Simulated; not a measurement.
Relaxed bulk LaC2, space group I4/mmm (No. 139):

```yaml
crystal:
  lattice:
    - [-1.97539, 1.97539, 3.28808]
    - [1.97539, -1.97539, 3.28808]
    - [1.97539, 1.97539, -3.28808]
  atoms:
    - { symbol: La, position: [0.00000, 0.00000, 0.00000] }
    - { symbol: C, position: [0.40155, 0.40155, 0.00000] }
    - { symbol: C, position: [0.59845, 0.59845, 0.00000] }
```

Miller indices refer to the conventional cell of I4/mmm (No. 139), a = 3.951 Å, b = 3.951 Å, c = 6.576 Å, α = 90.00°, β = 90.00°, γ = 90.00°.

Consider the (110) slab of 4 planes, 8.4 Å thick with 15 Å of vacuum as cut; outer planes LaC2 (top) and LaC2 (bottom), all atoms relaxed.

Theory: DFT PBE, scalar-relativistic, plane waves, PAW. Plane waves to 420 eV, a k mesh through Γ of 8×8×1 on the computed 12-atom cell and Gaussian smearing (0.10 eV); no spin polarisation. A dipole correction removes the field between periodic images along c.

(1) Estimate the surface energy (mean of both faces).

(2) Estimate the work function.

(3) The top two planes lie 2.794 Å apart in the bulk. How does relaxation change this?

Slabs this thin can still miss converged surface energies by a few hundredths of a J/m² and work functions by about a tenth of an eV.

Spin-orbit coupling is left out, which matters for the bands of heavy elements.

## Answers

(1) 0.55 J/m².

(2) 2.38 eV.

(3) The spacing becomes 2.776 Å (-0.6 %), and the top plane rumples by 0.164 Å.

Worked out: the slab's 12 atoms lie 1.263 eV above the same atoms in the bulk. Shared over two faces of 18.37 Å² this is 34.4 meV/Å², and 1 eV/Å² is 16.02 J/m², which gives 0.55 J/m². The top plane, flat in the bulk, buckles with C 0.16 Å above La.

The low surface energy fits a cut that leaves the strongest bonds intact. The C₂ dumbbells lie along c, within the (110) planes, so cleavage severs only La–C₂ contacts and no C–C bond. Each plane also has the full LaC2 composition, so the ideal cut is nonpolar and needs no charge compensation.

Relaxation acts mainly within the top plane: the 0.164 Å buckling far exceeds the change in interplanar spacing. Carbon outward and lanthanum inward is the usual pattern at an ionic surface, where the under-coordinated cation is drawn towards the anions remaining beneath it.

The work function of 2.38 eV is low, as expected for a metallic carbide of a very electropositive element. In the simple picture of La³⁺ and C₂²⁻, one electron per formula unit is left in states of La 5d and C₂ π* character. The buckling is probably not the source of the low value, since negative carbon displaced outward should raise the work function. With a single orientation computed, nothing follows about which face dominates a real crystal.

Wall-clock times, where recorded: PBE single point (2 runs, 3 to 12 atoms), 3.4 to 27 s each; PBE cell relaxation (3 atoms), 32 s; PBE relaxation (12 atoms), 2 min. They ran on 2 threads of Arm Neoverse V2. Launch command: `dft run input.yaml --threads 2 --pin off --max-ram 5632MiB --backend cpu --events-out ev --progress --plain --runs-dir out`. This isn't a like-for-like benchmark. The hosts were shared, so the times are rough. The program was a development build.
